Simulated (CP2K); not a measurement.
Runs of CP2K 2026.2 on CoP. The structure is tetragonal, space group P4/mmm (No. 123). Conventional cell: a = 2.739 Å, b = 2.739 Å, c = 2.960 Å, α = 90.00°, β = 90.00°, γ = 90.00°. Co (site symmetry 4/mmm) is surrounded by 8 P at 2.44 Å and 4 Co at 2.74 Å. Around P (site symmetry 4/mmm) lie 8 Co at 2.44 Å and 4 P at 2.74 Å. The cell was built by a generator and needn't be a form met in nature.

| task | level | potentials or basis | smearing | EPS_DEFAULT | NGRIDS | points a segment of the path (NPOINTS) | bands added on the path | CUTOFF of the grids | gap on the mesh (eV) | pressure (GPa) | moment (μB) |
| --- | --- | --- | --- | --- | --- | --- | --- | --- | --- | --- | --- |
| band structure | LDA | GTH_POTENTIALS Co GTH-PADE-q17, P GTH-PADE-q5; TZVP-MOLOPT-PBE-GTH basis | fermi-dirac 0.05 eV | 1.0E-10 | 5 | 10 | 6 | 850 Ry | none | -13.4 | 0.45 |
| band structure | PBEsol | POTENTIAL_UZH Co GTH-PBE-q17, P GTH-PBE-q5; TZVP-MOLOPT-PBE-GTH basis | fermi-dirac 0.0259 eV | 1.0E-9 | 5 | 6 | 4 | 850 Ry | none | -5.9 | 0.57 |
| single point | PBE | POTENTIAL_UZH Co GTH-PBE-q17, P GTH-PBE-q5; TZVP-MOLOPT-PBE-GTH basis | fermi-dirac 0.05 eV | 1.0E-10 | 5 | - | - | 850 Ry | none | 1.3 | (a) |
| band structure | r2SCAN | POTENTIAL_UZH Co GTH-SCAN-q17, P GTH-SCAN-q5; TZVP-MOLOPT-SCAN-GTH basis | fermi-dirac 0.0259 eV | 1.0E-10 | 4 | 6 | 6 | 1250 Ry | none | (b) | 1.32 |

Alike in all rows: spin collinear, ferromagnetic start; cell as given; k mesh 10 × 10 × 9.

Question: Estimate the missing entries.

Answer: (a) 0.59; (b) 6.5.

Caveats: the basis of atomic orbitals isn't converged, which shifts pressures, moduli and gaps; a cell with one magnetic atom can't hold antiferromagnetic order, which such compounds often take; the potentials were made for another functional, which shifts forces and pressure (some runs).

A k mesh can miss the band edges.

A gap of «none» marks a metal or a gap under the smearing width.

Not every run made on this cell is shown here.

Wall-clock times with 2 atoms in the input: r2SCAN band structure, 7.9 min; PBEsol band structure, 9.4 min; LDA band structure, 10 min; PBE single point, 12 min. They ran on one thread of Arm Neoverse V1 or Arm Neoverse V2. Launch command of the longest: `OMP_NUM_THREADS=1 cp2k.psmp -i cop_scf.inp -o cop_scf.out`. Each time covers all that its run computed. The hosts were shared with other jobs.
